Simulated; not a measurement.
Structure: ZrSSe (Janus 1T monolayer), at its r2SCAN minimum. The sheet's in-plane cell has a = 3.751 Å, b = 3.751 Å (γ = 120.0°), and its outermost atoms lie 2.99 Å apart along the normal. Zr has 3 S at 2.57 Å and 3 Se at 2.70 Å; S has 3 Zr at 2.57 Å; Se has 3 Zr at 2.70 Å.

```
Zr S Se
1.0
     3.75082    0.00000    0.00000
    -1.87541    3.24830    0.00000
     0.00000    0.00000   30.62549
Zr S Se
1 1 1
Direct
  0.00000 0.00000 0.29643
  0.33333 0.66667 0.34145
  0.66667 0.33333 0.24374
```
The sheet repeats along a and b alone.

3 runs of a PAW code on this cell differ in the functional (and in the settings that go with it). Levels are in eV from each run's valence top; v1 is the last filled band, c1 the first empty one.

Run A, mean stress 0.0 N/m (compression positive):
```tsv
point	v2	v1	c1	c2
Γ	0.00	0.00	1.60	1.60
M	-1.41	-1.05	1.13	3.20
K	-1.95	-1.87	2.33	2.90
```

Run B, mean stress -0.5 N/m (compression positive):
```tsv
point	v2	v1	c1	c2
Γ	0.00	0.00	2.75	2.75
M	-1.61	-1.20	2.19	4.52
K	-2.19	-2.16	3.55	4.16
```

Run C, mean stress -3.0 N/m (compression positive):
```tsv
point	v2	v1	c1	c2
Γ	0.00	0.00	1.20	1.20
M	-1.39	-1.02	0.72	2.75
K	-1.92	-1.86	1.87	2.47
```

Q: Match the runs to LDA, r2SCAN, PBE0.

A: A is r2SCAN, B is PBE0, C is LDA. In order of the gap: LDA 0.72, r2SCAN 1.13, PBE0 2.19 eV. The stress vanishes for r2SCAN, which relaxed the cell.

These are computed values for a spin-unpolarised cell that may be hypothetical; none is a measurement.

Spin-orbit coupling is left out.

The program warns that its thresholds are loose for a hybrid's stress.

The meshes of the hybrids are coarse, so their gaps aren't converged to the digits shown.

Wall time of the runs with 3 atoms in the input: LDA single point, 7.3 s on 2 threads; PBE band structure, 8.6 s on 2 threads; r2SCAN relaxation, 11 s on one NVIDIA H100 GPU, with 2 threads; PBE relaxation, 13 s on one NVIDIA H100 GPU, with 2 threads; r2SCAN single point, 18 s on 2 threads; PBE0 single point, 28 s on one NVIDIA H100 GPU, with 2 threads. They ran on 2 threads of AMD EPYC 7R13 (Zen 3), plus one NVIDIA H100 GPU for 3 of the runs. This isn't a like-for-like benchmark. The hosts were shared, and the program was a development build.
